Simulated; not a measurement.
**Structures of Nb3B: which is lowest?**

Plane-wave DFT with scalar-relativistic PAW potentials, cutoff 420 eV, Γ-centred meshes chosen by cell and gap, Gaussian smearing with energies taken to zero width. Every cell was relaxed (cell and atoms) in a run of its own, within the symmetry of its start. Functional: PBE.

Relaxed structures (starts from databases or built by putting these elements on another compound's sites):
A. Fm-3m, 4 atoms in the computed cell, a = 6.255 Å; sites (symmetry × multiplicity) Nb -43m × 8 + m-3m × 4, B m-3m × 4; start: built
B. P4/mmm, 4 atoms in the computed cell, a = 4.227 Å, c = 3.394 Å; sites (symmetry × multiplicity) Nb 4/mmm × 1 + mmm. × 2, B 4/mmm × 1; start: built

**Question.** Rank them by energy. Could pressure change the order?

**Answer.**
```tsv
structure	group	E − E(lowest) (meV/atom)	V (Å³/atom)	gap on mesh (eV)
B	P4/mmm	0.0	15.16	0.00
A	Fm-3m	207	15.30	0.00
```

B is lowest, 207 meV/atom under A. The lowest is also the densest of these, so pressure wouldn't bring one of the others in at first order. Other structures may lie lower than all of these, and vibrations aren't counted.

Of two timed runs behind this (PBE cell relaxation; inputs of 4 atoms), the shorter needed 27 s of wall time and the longer 74 s, on one thread of Arm Neoverse V1. Launch command: `dft run input.yaml --threads 1 --pin off --max-ram 2560MiB --backend cpu --events-out ev --progress --plain --runs-dir out`. The hosts were shared with other jobs. The program was a development build.
